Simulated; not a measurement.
# Property card for Rb₃Mg

Computed with an electronic-structure code, DFT PBE, scalar-relativistic, plane waves, PAW.

Settings: cutoff 420 eV, Γ-centred mesh 12×12×6 on the computed 4-atom cell, Gaussian smearing of 0.10 eV; no spin polarisation.

The structure is relaxed at this level of theory with its symmetry kept, and needn't be the ground state of this composition.

```yaml
crystal:
  lattice:
    - [7.19325, 0.00000, 0.00000]
    - [-3.59663, 6.22954, 0.00000]
    - [0.00000, 0.00000, 7.52961]
  atoms:
    - { symbol: Rb, position: [0.00000, 0.00000, 0.50000] }
    - { symbol: Rb, position: [0.33333, 0.66667, 0.00000] }
    - { symbol: Rb, position: [0.66667, 0.33333, 0.00000] }
    - { symbol: Mg, position: [0.00000, 0.00000, 0.00000] }
```

Task: Formation energy from the elements' standard states (uncorrected)?

Result: +0.227 eV/atom.

Task: Kohn–Sham band gap?

Result: none (metal).

Task: Density of states at the Fermi level?

Result: 2.9 states/eV per cell.

Task: Bader charge by site (e)?

Result: Rb (1 in the cell) 0.46, Rb (2 in the cell) 0.41, Mg (1 in the cell) -1.28.

Another cell of Rb3Mg relaxed alike, in P4/mmm, lies 76 meV/atom lower, so this cell isn't the stable form at this level.

The cell was found from a structure generator's guess, not taken from experiment.

Wall time of the runs with 4 atoms in the input, where recorded: PBE single point, 3.7 min; PBE cell relaxation (2 runs), 3.3 to 4.1 min each. They ran on one thread of Arm Neoverse N1. This isn't a like-for-like benchmark. The hosts were shared, so the times are rough. The program was a development build.
